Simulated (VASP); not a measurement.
# MgS, self-consistent run: which settings are enough?

MgS, F-43m (no. 216), 2 atoms in the cell. PBE; PAW potentials S, Mg (PBE set). VASP 6.6.1.

Wanted: energy within 0.2 meV/atom; levels at the zone centre within 0.003 eV.

What the run is for: comparing ways to start.

Levels at the zone centre: counted from the valence top at that point.

POSCAR:
```
MgS
1.0
    0.0000000000      2.8331200468      2.8331200468
    2.8331200468      0.0000000000      2.8331200468
    2.8331200468      2.8331200468      0.0000000000
S Mg
1 1
Direct
    0.2500000000      0.2500000000      0.2500000000
    0.0000000000      0.0000000000      0.0000000000
```

## How the run starts

| How the run starts | Energy less reference (meV/atom) | Levels at the zone centre, largest deviation (eV) | Time (s) |
|---|---|---|---|
| from scratch: 13 SCF iterations | 0.00 | 0.0000 | 5.8 |
| orbitals of a nearby geometry (ISTART 1): 13 + 8 SCF iterations (time of both runs) | 0.00 | 0.0000 | 21 |
| orbitals and density of a nearby geometry: 13 + 11 SCF iterations (time of both runs) | 0.00 | 0.0000 | 23 |
| density of a nearby geometry (ICHARG 1): 13 + 13 SCF iterations (time of both runs) | 0.00 | 0.0000 | 22 |
| orbitals in the old basis (ISTART 2), symmetry off: 13 + 7 SCF iterations (time of both runs) | 0.02 | 0.0005 | 60 |

Chosen: from scratch: 13 SCF iterations; no other choice that stays within half of the tolerance saves 30 % of the time.

The chosen settings are those of the reference run.

Values of the reference run: Levels at the zone centre: 0, 0, 3.446 eV from the valence top at Gamma.

## The input

INCAR:
```
SYSTEM = MgS
GGA = PE
ISMEAR = 0
SIGMA = 0.03
LWAVE = .False.
LCHARG = .False.
ISIF = 2
PREC = Accurate
LASPH = .True.
LREAL = .False.
ALGO = Normal
EDIFF = 1E-6
NELM = 120
GGA_COMPAT = .False.
ENCUT = 400
EFERMI = MIDGAP
```

KPOINTS:
```
k-points
0
Gamma
  7 7 7
```

Commands:
```
cat potpaw_PBE.64/S/POTCAR potpaw_PBE.64/Mg/POTCAR > POTCAR
mpirun -np 1 vasp_std > vasp.out
```

The chosen input took VASP 6.6.1 5.8 s on 1 core (AMD EPYC 7R13 (Zen 3)), a shared host.

## An input that fails: restart asked without its files

VASP's message: ERROR: charge density could not be read from file CHGCAR for ICHARG>10.

Changes against the starting input:
```
- NELM = 120
+ NELM = 60
+ ICHARG = 11
```
